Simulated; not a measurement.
## ThOs2 under several functionals and dispersion corrections (calculated)

Starting cell:

```
CELL_PARAMETERS angstrom
0.00000 3.85750 3.85750
3.85750 0.00000 3.85750
3.85750 3.85750 0.00000
ATOMIC_POSITIONS crystal
Th 0.75000 0.75000 0.75000
Th 0.50000 0.50000 0.50000
Os 0.12500 0.12500 0.12500
Os 0.62500 0.12500 0.12500
Os 0.12500 0.62500 0.12500
Os 0.12500 0.12500 0.62500
```

Plane waves and PAW, scalar-relativistic (no spin–orbit coupling), 6×6×6 k-mesh. No spin polarisation. In the setting of the table the starting cell (space group Fd-3m) has 5.455 × 5.455 × 5.455 Å, angles 60.0 / 60.0 / 60.0°. Each functional was followed to zero pressure by scaling the cell, shape and atoms held, then fitted over four more volumes from -2 to +6 % of it. The measured volume is 19.13 Å³/atom.

Q: What cell, stiffness and gap does each give?

A: 
| functional | V0 (Å³/atom) | against the measured volume (%) | cell | B0 (GPa) | B′ from the pressures | gap on the mesh | cutoff (eV) |
| --- | --- | --- | --- | --- | --- | --- | --- |
| RPBE + D4 | 18.64 | -2.6 | 5.408 × 5.408 × 5.408 Å, angles 60.0 / 60.0 / 60.0° | 224 | 4.4 | zero (metallic on this mesh) | 420 |
| r2SCAN + rVV10 | 18.79 | -1.8 | 5.422 × 5.422 × 5.422 Å, angles 60.0 / 60.0 / 60.0° | 230 | 4.3 | zero (metallic on this mesh) | 500 |

Nearest to the measured volume is r2SCAN + rVV10 (-1.8 %); the calculation has no thermal expansion or zero-point motion. Of 3 runs of this kind 1 is left out: 1 is in doubt (a loose fit, a gap or moment that comes and goes along the fit, no cell at zero pressure, a state that may not be the lowest or a known fault).

Caveats: pairwise dispersion coefficients are little tested past Rn (RPBE + D4); the cell was built from a structure type's sites at the measured volume.

Points behind the fit for r2SCAN + rVV10:

```tsv
V (Å³/atom)	E − Emin (meV/atom)	P (GPa)
18.411	5.59	4.85
18.787	0.00	0.00
19.163	5.20	-4.36
19.538	20.13	-8.28
19.914	43.78	-11.81
```

Cost: 12 of the runs behind this (inputs of 6 atoms) took 0.94 to 2.9 s of wall time each (median 1.8 s), on 8 threads of Arm Neoverse V2. Launch command: `dft run input.yaml --threads 8 --pin off --max-ram 12288MiB --backend cpu --events-out ev --progress --plain --runs-dir out`. The hosts were shared with other jobs. The program was a development build.
